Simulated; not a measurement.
# A series in volume per atom on Li

All results are calculated. Periodic Kohn-Sham DFT of a crystal at fixed atoms; pressure and stress are positive in compression; the energy is the free energy less that of spherical unpolarised free atoms; site moments are those in the method's own spheres, positive along +z.

Cell of the first row (space group Fm-3m, No. 225):
```
Li
1.0
      0.0000     2.1248     2.1248
      2.1248     0.0000     2.1248
      2.1248     2.1248     0.0000
Li
1
Direct
  0.00000 0.00000 0.00000
```

Settings of every row: method all-electron LAPW; functional PBE; relativity scalar; k mesh 17x17x17; filling fermi-dirac; smearing width 0.08 eV; basis error target 0.5 meV/atom; nucleus gaussian.

Atom start moment: 0 on all atoms.

Limits: the cell comes from a prototype or a list of computed structures and needn't be the stable phase.

| row | volume per atom (Å³) | energy less free atoms (eV/atom) | pressure (GPa) |
| --- | --- | --- | --- |
| 1 | 19.186 | -1.9043 | 0.812 |
| 2 | 19.69 | ? | ? |
| 3 | 20.195 | -1.9069 | 0.036 |
| 4 | 20.7 | -1.9064 | -0.293 |
| 5 | 21.205 | -1.905 | -0.589 |

Question: what energy less free atoms and pressure should row 2 give?

Worked fit of energy less free atoms. Take u = (V_r/V)^(2/3) − 1 with V_r = 20.447 Å³ an atom, which is twice the finite (Eulerian) strain; such expansions in the strain, on which the Birch-Murnaghan equation of state is built, carry the rest volume and the bulk modulus. The shown rows have u = 0.04335, 0.0083, -0.00816, -0.02398. Least squares give energy less free atoms = −1.90678 − 0.0278 × u + 1.962 × u² eV/atom; a straight line predicts inner rows, each left out in turn, worse (root mean square 0.0014 against 5.5e-05 eV/atom). All shown rows lie on it to the printed digit. The withheld row has u = 0.02547, so the fit gives −1.90678 − 0.0278 × (0.02547) + 1.962 × (0.02547)² = -1.9062 eV/atom.

The calculation gave -1.9062 eV/atom. The fit meets it to the printed digit.

Worked fit of pressure. Take u = (V_r/V)^(2/3) − 1 with V_r = 20.447 Å³ an atom, which is twice the finite (Eulerian) strain; such expansions in the strain, on which the Birch-Murnaghan equation of state is built, carry the rest volume and the bulk modulus. The shown rows have u = 0.04335, 0.0083, -0.00816, -0.02398. Least squares give pressure = −0.1327 + 20.009 × u + 41.13 × u² GPa; a straight line predicts inner rows, each left out in turn, worse (root mean square 0.028 against 0.00053 GPa). All shown rows lie on it to the printed digit. The pressure vanishes at u = 0.0065, or V = 20.25 Å³ an atom, and there the bulk modulus at fixed shape and fractions is B = −V dP/dV = (2/3)(1 + u) dP/du = 13.8 GPa. The withheld row has u = 0.02547, so the fit gives −0.1327 + 20.009 × (0.02547) + 41.13 × (0.02547)² = 0.404 GPa.

The calculation gave 0.403 GPa. The fit lies 0.001 GPa (0.071 % of the column's range) above it, one unit of the last digit.

Timing: 5 timed runs behind this needed 2.2 to 3.3 s of wall time each (median 2.5 s), on one thread of AMD EPYC 7R43 (Zen 3). Launch command: `dft run input.yaml --threads 1 --pin off --max-ram 2048MiB --backend cpu --events-out ev --progress --plain --runs-dir out`. The hosts were shared, so the times are rough. The program was a development build.
